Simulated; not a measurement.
Trial structure of TbNbO₄, not yet relaxed:

```yaml
crystal:
  lattice:
    - [0.00000, 3.37854, 3.37854]
    - [3.37854, 0.00000, 3.37854]
    - [3.37854, 3.37854, 0.00000]
  atoms:
    - { symbol: Tb, position: [0.25000, 0.25000, 0.25000] }
    - { symbol: Nb, position: [0.75000, 0.75000, 0.75000] }
    - { symbol: O, position: [0.89414, 0.89414, 0.89414] }
    - { symbol: O, position: [0.89414, 0.89414, 0.31758] }
    - { symbol: O, position: [0.89414, 0.31758, 0.89414] }
    - { symbol: O, position: [0.31758, 0.89414, 0.89414] }
```

Computed with an electronic-structure code, DFT PBE, scalar-relativistic, plane waves, PAW, and for the lanthanide a 4f-in-core norm-conserving potential. Plane waves to 690 eV, a k mesh through Γ of 4×4×4 on the computed 6-atom cell and Gaussian smearing (0.10 eV); no spin polarisation.

Energies over the elements count from the elements' standard structures at the same level (O₂ as a molecule), with no fitted energy shifts.

Q: How far from equilibrium is it?

A: The pressure is 64.9 GPa (it wants to expand), the largest force is 2.42 eV/Å, and the energy is −0.92 eV/atom against the elements. The shortest distance is 1.69 Å.

Q: Is it a good guess?

A: A rough one: relaxing gains about 0.78 eV/atom in 11 ionic steps and ends at −1.701 eV/atom on the finer mesh. The symmetry stays F-43m (No. 216). The volume per atom grows by 44.2 %, from 12.9 to 18.5 Å³. The shortest distance goes from 1.69 Å (Nb–O) to 1.82 Å (Nb–O). Conventional cell: a = 7.635 Å. Tb has 12 O at 3.14 Å and 6 Nb at 3.82 Å; Nb has 4 O at 1.82 Å and 6 Tb at 3.82 Å; O is surrounded by 1 Nb at 1.82 Å, 3 O at 2.43 Å, 3 O at 2.97 Å and 3 Tb at 3.14 Å.

The last run used a 6×6×6 mesh for its 6-atom cell and Gaussian smearing of 0.02 eV. The relaxation can't lower the symmetry of the start, and the grade says only how near the guess is to its own end. Symmetry constrained the relaxation, so the result can be a saddle point. Another cell of TbNbO4 relaxed alike, in Cmmm, lies 1.30 eV/atom lower, so this cell isn't the stable form at this level.

The lanthanide is trivalent by construction, without f bands, f moments or other valences. The reference runs of the other elements, and any phases without the lanthanide, used 420 eV, which shifts energies against them by under 10 meV/atom. The lanthanide's reference is the lowest of its hcp, dhcp and fcc cells.

Wall time of the runs with 6 atoms in the input, where recorded: PBE single point, 9.9 s; PBE cell relaxation (3 runs), 66 s to 3 min each. They ran on one thread of Intel Xeon at 2.5 GHz (Skylake/Cascade Lake). Launch command: `dft run input.yaml --threads 1 --pin off --max-ram 2560MiB --backend cpu --events-out ev --progress --plain --runs-dir out`. This isn't a like-for-like benchmark. The hosts were shared, so the times are rough. The program was a development build.
